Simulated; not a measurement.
# What DFT gives for HfRu

```
CELL_PARAMETERS angstrom
6.61300 -0.07992 0.04665
-0.03996 3.22511 -0.04465
0.02332 -0.04465 3.15861
ATOMIC_POSITIONS crystal
Hf 0.26043 0.49464 0.50260
Ru 0.75233 0.51992 0.49866
Hf 0.99586 0.98599 0.00721
Ru 0.48295 0.98247 0.99594
```

Method: PBE, collinear spin; PAW, plane waves to 420 eV, 3×6×6 (shifted by 0, 0, 0.5 steps) mesh, fermi-dirac occupations (width 0.0195 eV), atoms fixed.

The state carries no moments; the state need not be the lowest.

(1) What is the formation energy?

(2) Describe some of the short contacts.

(3) Metal or insulator?

(4) What does the stress say?

(5) Where is the largest force?

Origin: a cell with a point defect, so it need not be a known compound. Caveats: the input typed no starting moments; the k mesh is coarse if the cell is a metal; atoms or cell far from equilibrium.

Answers

(1) -0.01 eV an atom against the elements' usual phases (free molecules for gases, crystals otherwise, with no correction for O₂ or N₂), too near zero to call. Relaxing would lower it.

(2) Hf–Ru at 2.62 Å: least valence density 0.43 e/Å³ and ELF 0.25 there. Ru–Ru at 2.79 Å: least valence density 0.32 e/Å³ and ELF 0.26 there. Hf–Hf at 2.83 Å: least valence density 0.27 e/Å³ and ELF 0.18 there. These are pseudo-fields; inside the PAW spheres they differ from the all-electron ones.

(3) It is a metal, with about 5.1 states/eV a cell as the mean within 0.25 eV of the Fermi level, mostly Ru d (58 %) and Hf d (33 %).

(4) The pressure is 5.9 GPa (compression positive), so with the atoms held at these fractions the cell would first expand; the forces are large, so a full relaxation may end otherwise. The principal stresses 0.9, 6.4, 10.5 GPa differ, so its shape would change too.

(5) The largest is on Hf3: 2.62 eV/Å, components (-2.61, 0.18, -0.05). It makes 57° with the line to a nearest neighbour, Ru2 at 2.68 Å.

The run behind this (4 atoms in its input) needed 73 s on one thread (processor not recorded). The program was a development build.
